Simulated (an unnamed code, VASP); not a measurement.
# H2 in VASP and in the unnamed code

```
CELL_PARAMETERS angstrom
9.00000 0.00000 0.00000
0.00000 9.50000 0.00000
0.00000 0.00000 10.00000
ATOMIC_POSITIONS crystal
H 0.50000 0.50000 0.46293
H 0.50000 0.50000 0.53707
```

Alike in both runs: functional r2SCAN; k mesh 1 × 1 × 1; occupations gaussian, width 0.02 eV; no spin polarisation.

The unnamed code relaxed the structure, and its values are those at the end. VASP's run is a single point on that final structure, the one shown.

```csv
,VASP,unnamed code
version,VASP 6.6.1,unnamed code
potentials or method,"VASP PAW PBE potentials, release 64 (H)","plane waves, PAW"
plane-wave cutoff (eV),520,550
valence electrons in the cell,2,2
```

|  | VASP | unnamed code | unnamed code less VASP |
| --- | --- | --- | --- |
| rms of the force components (eV/Å) | 0.001 | 0.004 | +0.0026 |

The unnamed code warned: «stress_scf_threshold_loose».

Caveats: the PAW data sets were made with another functional, which shifts forces and pressure a little (VASP). r2SCAN opens gaps a little over a GGA but as a rule still falls short of measured ones.
